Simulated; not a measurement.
This input for SnF4 was spoiled on purpose:

```yaml
crystal:
  lattice:
    - [-2.0804271296, 2.0804271296, 4.3803257414]
    - [2.0804271296, -2.0804271296, 4.3803257414]
    - [2.0804271296, 2.0804271296, -4.3803257414]
  atoms:
    - { symbol: Sn, position: [0.0, 0.0, 0.0], spin: 2.0 }
    - { symbol: F, position: [0.5, 0.0, 0.5] }
    - { symbol: F, position: [0.0, 0.5, 0.5] }
    - { symbol: F, position: [0.2167419596, 0.2167419596, 0.0] }
    - { symbol: F, position: [0.7832580404, 0.7832580404, 0.0] }
basis:
  ecutwfc: 420
  ecutrho_ratio: 4
kpoints:
  mp_grid: { grid: [10, 10, 10] }
hamiltonian:
  xc: pbe
scf:
  occupations: { method: gaussian, width: 0.05 }
  max_iter: 50
output:
  forces: true
  stress: true
```

Launched as:
```sh
dft run input.yaml --threads 4 --pin off --max-ram 7168MiB --backend cpu --events-out ev --progress --plain --runs-dir out
```

What is wrong with it?

A moment without spin polarisation. Against the sound input: crystal.atoms[0].spin: 2.0 (the cap on iterations is only a precaution).

What the program printed:

```
Error: inconsistent input (magnetization.spin_polarized): false but per-atom `spin:`, `per_species`, `initial_magnetization`, `magnetic_field`, or `spin_locking` is set
```

The input was refused before any iteration. It ran for 0.02 s on 4 threads of Intel(R) Xeon(R) 6975P-C (Granite Rapids), with other jobs on the host, peak memory 0.037 GiB. The run before the change (PBE, 420 eV, 10×10×10 mesh) gave:

| run | P (GPa) | gap on the mesh (eV) | cell moment (μB) | largest force component (eV/Å) |
| --- | --- | --- | --- | --- |
| sound | 0.0 | 3.25 | – | 0.001 |

The Crystallography Open Database holds a cell of this formula and space group, from which this one stands far in volume, proportions or bonds. The database's entry of this formula in the relaxed cell's space group, I4/mmm, has axes of 4.050 × 4.050 × 7.930 Å and 13.01 Å³/atom (1962), the relaxed one 4.161 × 4.161 × 8.761 Å and 15.17.

Of that run: Semilocal functionals underestimate band gaps, commonly by a third or more. The structure is built of weakly bound layers, and this functional has no dispersion term, so their spacing and all that hangs on it (volume, the soft elastic constants, low modes, dielectric constants) are poorly given.
